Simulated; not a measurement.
input.yaml

```yaml
crystal:
  lattice:
    - [14.0, 0.0, 0.0]
    - [0.0, 14.4, 0.0]
    - [0.0, 0.0, 14.8]
  atoms:
    - { symbol: Th, position: [0.5, 0.5, 0.5], spin: 4.0 }
  symmetry: { detect: false, time_reversal: true }
hamiltonian:
  xc: pbesol
  pseudopotentials:
    kind: paw
    paw:
      Th: "pseudopotentials/Th.paw"
basis:
  ecutwfc: 420
  fft_grid_basis: typed
kpoints:
  mp_grid: { grid: [1, 1, 1], shift: [0, 0, 0] }
magnetization:
  spin_polarized: true
scf:
  occupations: { method: fermi_dirac, width: 0.01 }
output:
  write_density: true
  write_potential: true
  elf: true
  volumetric_format: npy
```

Output

```
Warning: the record states the generating functional pbe (its physics header spells it `PBE`), which answers neither for hamiltonian.xc's functional nor for the pbesol family's — results may be inconsistent (PPs are generated against a specific XC)
Warning: where an SCF of this run starts from atoms to list the orders of its open shells, Th (site 0, from 0) starts with 0.37 μB on its 5f shell and 1.63 μB on its 6d shell, in the place of the 4.00 μB that the deck gives it: its open shells can hold no more by Hund's first rule. To start from spheres of the given moment, type scf.initial_density.shell_occupations: []
Engine: dft, x86_64-unknown-linux-gnu
Pseudopotentials: kind: paw
Pseudopotential: Th, paw, valence charge 12, recommended cutoff 420 eV (normal) 
Functional definition: PBEsol
  exchange = pbesol_x
  correlation = pbesol_c
Crystal: 1 atoms, lattice volume = 2983.680 Å³
Basis set: ecut = 420 eV, 58327 PW (Γ)
Bands: 12, of which v1, the nominal top of the filled ones, is band 6 counted from 1 (5 counted from 0)
Symmetry: 1 space group operations
k-points: 1
Non-local potential: Th, projectors of the file, l = 0: 3, l = 1: 2, l = 2: 2, l = 3: 3
PAW form: soft (Blöchl's): semilocal exchange-correlation on the pseudo side does not see the compensation charge
PAW frozen core: Th, regenerated for the run's functional, and the local potential with it (the file was generated under x = pbe(κ = 0.804, μ = 0.2195149727645171), c = pbe(β = 0.06672455060314922))
PAW one-centre angular grid: Th, 590 points (default); XC on 64 Gauss nodes
Initial density: superposition of atomic densities (neutral atoms: chi_scale 0, normalization atom)
Starting moments: Σ|m| = 4 μB on 1 of 1 site
Initial wavefunctions: pseudopotential atomic-orbital guess
Functional: x = pbesol(κ = 0.804, μ = 0.12345679012345678), c = pbesol(β = 0.046)
iter 1 solved again at ethr=7.77e-6 eV; its pass at ethr=3.10e-3 eV (dr2=9.33e-4 eV) is discarded
SCF iter   1: F=—  HF=-13048.850037 eV  |F-HF|=—  |Δ(HF+E_count)|=         —  Δρ=1.84e-4 (↑1.84e-4 ↓1.53e-4)  dr2=1.18e-3  dr2_m=7.04e-4  M=2.000 μB ∫|m|=2.000 μB  β_m=0.65  ethr=7.77e-6  ⟨swp⟩=5.0  Hψ=683  notcnv=0
Mixer restart at iter 1: flushing history
automatic band count: the SCF goes on with 16 bands, as 12 were too few: the levels above may hold too much charge
automatic band count: the SCF goes on with 24 bands, as 16 were too few: the levels above may hold too much charge
spin=Collinear: Resta preconditioning applied to the charge; magnetization (m = ρ↑ − ρ↓) channel mixes plain (no charge-response kernel on spin).
SCF iter   2: F=—  HF=-13048.852505 eV  |F-HF|=—  |Δ(HF+E_count)|=   2.47e-3  Δρ=1.39e-4 (↑1.39e-4 ↓5.36e-5)  dr2=3.67e-4  dr2_m=2.35e-4  M=2.000 μB ∫|m|=2.000 μB  β_m=0.56  ethr=7.77e-6  ⟨swp⟩=7.0  Hψ=136  notcnv=0
SCF iter   3: F=—  HF=-13048.877002 eV  |F-HF|=—  |Δ(HF+E_count)|=         —  Δρ=1.65e-3 (↑1.65e-3 ↓3.67e-5)  dr2=2.24e-2  dr2_m=1.86e-2  M=2.000 μB ∫|m|=2.001 μB  β_m=1.00  ethr=3.06e-6  ⟨swp⟩=4.5  Hψ=103  notcnv=0  κ⁻¹=1.0e0(r=1)
...
WARN: The output density's exchange-correlation potential varies sharply where the density is thin. Do not read a vacuum level from v_tot or v_xc, or from such a field of the output density. On a cell that repeats whose density bears no net charge and no dipole along the vacuum's axis use v_es (v_loc + v_h of the components); under efield.dipole_correction with no amplitude use v_es + v_field, which holds any external_charges[].barrier, or the levels of the report's work_function block, which leave it out; under a non-zero efield.amplitude the vacuum is tilted and has no level; on a cell that repeats and bears such a dipole with no correction it is tilted too, and efield.dipole_correction with no amplitude gives each side of its ramp a level where efield: is served; in a cell that repeats whose density bears a net charge (total_charge, or a fill off its count) it is curved and has none; of a slab under crystal.periodic whose density bears no net charge use v_es, which has a level on each side, short of where the two are joined; of another it falls or rises all the way out and has none; of a slab beside external_charges read slab_vacuum_level instead, which it has where they leave it neutral. The grid or the basis barely resolves most such structure, and the values can differ between equally converged runs; as a rule a tighter scf.convergence.dr2_threshold does not remove it. Where the density itself ripples (under the LDA too) a higher basis.ecutwfc lessens it. The files hold the spikes' plane waves up to the density's cutoff. Files: v_tot_of_output_density and the like, and their columns of v_z.tsv (output.write_potential); v_xc_of_output_density and the like, and their columns of v_comp_z.tsv (output.write_potential_components). Measured: with its Gaussian average of σ = 0.25 Å subtracted twice, the exchange-correlation potential is over 0.1 eV at 13869 of the grid points where the equally averaged density (valence and model cores) is under 1e-3 e/Å³, and 7.73 eV at the most among them, at an averaged density of 2.1e-4 e/Å³. The input density's (outcome.potential() and, of a run that writes arrays, v_tot and v_xc) is over 0.1 eV, so measured, at 13900 points of its own thin density, 7.73 eV at the most. See output.write_potential in the manual, Limitations
SCF converged after 46 iterations
Stability not told: the SCF's own minimisation came to no verdict on its close, and a probe of this close did not settle it; the lowest value that the minimisation read is 3.0e-2 (residual 1.9e-2): no lower mode is shown, and none is ruled out
Magnetization: 2.0000 μB (7.0000 up, 5.0000 down)
Absolute magnetization: 2.7164 μB (∫|ρ↑−ρ↓|, with the PAW one-centre terms)
Spin contamination: 0.3519 ħ² per cell (⟨S²⟩ above its minimum at these occupations)
Per-site moments (μB) at R_I (Å): [(1.999837498453525, 5.775)]
Free energy (F): -13049.111026 eV
Harris-Foulkes:  -13049.111026 eV  (|F-HF|=8.02e-10)
Internal energy: -13049.111012 eV  (E = F + TS)
E sigma→0 (E₀):  -13049.111019 eV
Entropy (-TS):   -0.000014 eV (-0.014 meV/atom)
Fermi energy:    -2.869900 eV
--- Per-component energies (eV) ---
  E_band       = -235.571395
  E_kinetic    = 217.283150
  E_local      = -1545.531843  (includes V_loc(G=0)·N_el)
  E_nonlocal   = 163.499932
  E_hartree    = 572.794458
  E_xc         = -377.966586
  E_vxc        = -167.273652  (∫ρ·V_xc dr)
  E_paw        = -11875.154777  (= ΣΔE_a)
  E_vpaw       = -49.138103  (= ΣTr[D̂ρ^β])
  E_aug_tail   = -0.000001  (compensation charges beyond the density's cutoff)
  E_ewald      = -204.172675
  E_core_change = 0.137329  (= ΣΔE_core)
  E_smearing   = -0.000014  (= −TS)
  E_closure    = 0.000000  (closes the sum)
  Σ components = -13049.111026   (vs F -13049.111026, Δ=0.00e0)
--- Band table (eV) ---
  k-point 0 ↑: bands = ["-44.6337", "-22.4337", "-22.4296", "-22.3906", "-4.2056", "-2.9952", "-2.9665", "-2.7736", "-2.7320", "-2.7117", "-2.6890", "-2.6876", "-2.6714", "-2.6364", "-2.5418", "-2.4998", "-2.3928", "-1.0592", "-1.0539", "-0.7801", "-0.0332", "0.5667", "0.5901", "0.8455"]
  k-point 0 ↓: bands = ["-44.2392", "-22.2587", "-21.6514", "-21.6089", "-3.7582", "-2.5338", "-2.4594", "-2.4578", "-2.3020", "-2.2788", "-2.1476", "-2.1217", "-2.1204", "-1.9714", "-1.9691", "-1.4596", "-1.4289", "-0.9883", "-0.4108", "-0.3891", "0.0416", "0.6549", "0.6772", "0.8849"]
```

Launched by

```sh
dft run input.yaml --threads 4 --pin off --max-ram 8192MiB --backend cpu --events-out ev --progress --plain --runs-dir out
```

On 4 threads of AMD EPYC 9R45 96-Core Processor (Zen 5) (shared host) this took about 110 s of wall time and 390 s of CPU time, with 1.7 GiB at the peak.
